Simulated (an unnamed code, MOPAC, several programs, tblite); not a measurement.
Energy against volume for ZnHgTe2, ordered on the zincblende lattice (P-4m2) with 4 atoms a cell, at fixed shape and fractional coordinates, computed by several methods (PBE and r2SCAN, where shown, with plane waves in the unnamed code); the cell shown is that of r2SCAN. With free coordinates or axes held, a curve is too stiff, and on another method's shape its minimum isn't the method's own volume. The symmetry is P-4m2 (No. 115, tetragonal); a = 4.471 Å, c = 6.373 Å in the conventional setting, 31.85 Å³ an atom. Around Zn lie 4 Te at 2.67 Å; around Te lie 2 Zn at 2.67 Å and 2 Hg at 2.83 Å; around Hg lie 4 Te at 2.83 Å. Spin-unpolarised throughout. Whether this structure exists isn't addressed. Energies count from each curve's lowest point; fits are third-order Birch-Murnaghan.

```
Zn Te Hg
1.0
     4.47117    0.00000    0.00000
     0.00000    4.47117    0.00000
     0.00000    0.00000    6.37315
Zn Te Hg
1 2 1
Direct
  0.00000 0.00000 0.00000
  0.00000 0.50000 0.22831
  0.50000 0.00000 0.77169
  0.50000 0.50000 0.50000
```

PM7 (MOPAC), on the shape of the cell shown, as a cluster of 32 atoms at the zone centre:
```
V (Å³/atom)  E (meV/atom)
     28.030          0.00
     29.941        102.33
     31.852        270.50
     33.763        481.13
     35.674        714.50
```
The lowest point is an end point, so the minimum isn't bracketed.

PBE, on the shape of its own relaxed cell:
```csv
V (Å³/atom),E (meV/atom)
31.005,15.76
31.994,3.71
32.984,0.00
33.973,3.30
34.963,12.56
```
V₀ = 32.98 Å³ an atom and B₀ = 38 GPa.

GFN2-xTB (tblite), on the shape of the cell shown, as a cluster of 32 atoms at the zone centre:
```
V (Å³/atom)  E (meV/atom)
     28.030        335.91
     29.941        190.09
     31.852         95.25
     33.763         37.58
     35.674          0.00
```
The lowest point is an end point, so the minimum isn't bracketed.

GFN1-xTB (tblite), on the shape of the cell shown, as a cluster of 32 atoms at the zone centre:
```
V (Å³/atom)  E (meV/atom)
     28.030        147.43
     29.941         50.76
     31.852          6.63
     33.763          0.00
     35.674         19.33
```
V₀ = 33.22 Å³ an atom and B₀ = 42 GPa.

Q: r2SCAN, on the shape of its own relaxed cell, gives

| V (Å³/atom) | E (meV/atom) |
| --- | --- |
| 29.941 | 18.00 |
| 30.896 | 4.21 |
| 31.852 | 0.00 |
| 32.808 | 3.82 |
| 33.763 | 14.39 |

What equilibrium volume and bulk modulus follow?

A: V₀ = 31.85 Å³ an atom and B₀ = 45 GPa.

Wall times, where recorded: PBE single point in the unnamed code (5 runs, 4 atoms), 5.4 to 6.3 s each on 2 threads; r2SCAN single point in the unnamed code (5 runs, 4 atoms), 13 to 15 s each on 2 threads. They ran on Arm Neoverse V2. The times give a sense of scale, and aren't a controlled comparison. The hosts were shared, so the times are rough. The unnamed code was a development build.
